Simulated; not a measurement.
## AlN: stacking energies as a chain of layer couplings

The calculation used DFT PBE, scalar-relativistic, plane waves, PAW.

Cutoff 420 eV, Γ-centred meshes of like density (12×12×4 for the 6-atom cell), Gaussian smearing of 0.02 eV, energies at zero smearing and 0 K, each start's symmetry kept, no spin polarisation.

Close-packed stackings of AlN (double layers of a tetrahedral net) were relaxed in cell and atoms. Energies are per layer, over the stacking AB. Give each step between layers a spin, σ = +1 for A→B, B→C, C→A and −1 for the reverse, and write the energy per layer as E = E₀ − J₁⟨σᵢσᵢ₊₁⟩ − J₂⟨σᵢσᵢ₊₂⟩.

| stacking | ⟨σᵢσᵢ₊₁⟩ | ⟨σᵢσᵢ₊₂⟩ | E − E(AB) (meV/layer) |
| --- | --- | --- | --- |
| AB | -1 | 1 | 0 |
| ABC | 1 | 1 | 43.0 |
| ABABAC | -0.333 | -0.333 | 15.4 |
| ABACACBAB | -0.333 | 0.111 | 15.6 |
| ABCBABCBAC | 0.2 | -0.6 | 26.7 |
| ABCBCACBAB | -0.2 | -0.2 | 18.4 |

Question: Fit J₁ and J₂, and predict the energy of ABCABAC.

Answer: Over AB the model reads ΔE = −J₁(⟨σᵢσᵢ₊₁⟩ + 1) − J₂(⟨σᵢσᵢ₊₂⟩ − 1). Least squares on the 5 rows under AB gives J₁ = -21.48 and J₂ = 0.85 meV, with a residual of 0.30 meV rms. For ABCABAC the averages are 0.429 and -0.143, so ΔE = 31.7 meV a layer; the calculation gives 31.6. The two couplings carry this family well.

Question: Which of AB, ABC, ABAC and ABCACB does the model put lowest, and what do isolated faults cost in AB stacking?

Answer: Over AB the four lie at 0, −2J₁, −J₁ + 2J₂ and (4/3)(J₂ − J₁): AB 0.0, ABC 43.0, ABAC 23.2, ABCACB 29.8 meV a layer, so AB is lowest. A fault turns some spins; counting the pairs that change sign and dividing by the area of a layer's cell, (√3/2)a² = 8.43 Å² with the cells' mean a = 3.120 Å (1 meV/Å² = 16.02 mJ/m²): fault I₁ (one cubic layer) −2J₁ + 4J₂ = 46.4 meV, 88 mJ/m²; fault I₂ (two cubic layers) 4(J₂ − J₁) = 89.3 meV, 170 mJ/m². These are model values: no fault cell was computed here.

The stacking energy of AlN is governed almost entirely by the coupling between adjacent steps. The negative J₁ favours alternating spins, and the energy rises with the share of cubic layers through every computed stacking, from AB to ABC. The usual explanation is the strong ionicity of the Al–N bond: the eclipsed arrangement across a hexagonal layer brings unlike ions of neighbouring double layers closer together, and the electrostatic gain outweighs the repulsion between the bonds. The freedom of the hexagonal cell to distort away from ideal tetrahedra probably helps too.

J₂ is much less certain. ABABAC and ABACACBAB share the same nearest-step average, yet the fit orders them opposite to the calculation, which suggests that longer-ranged or multi-spin terms matter at this scale. The preference for AB and the near doubling of the fault energy from I₁ to I₂ rest on J₁ and don't depend on that detail. With no close competition between the couplings, AlN lacks the near-degeneracy associated with the rich polytypism of SiC.

Time and hardware: 7 timed runs behind this (PBE cell relaxation; inputs of 4 to 20 atoms) needed 17 s to 15 min of wall time each (median 6.9 min), on one thread of AMD EPYC 7R13 (Zen 3) or Intel Xeon at 2.5 GHz (Skylake/Cascade Lake). Launch command: `dft run input.yaml --threads 1 --pin off --max-ram 2560MiB --backend cpu --events-out ev --progress --plain --runs-dir out`. The hosts were shared, so the times are rough. The program was a development build.
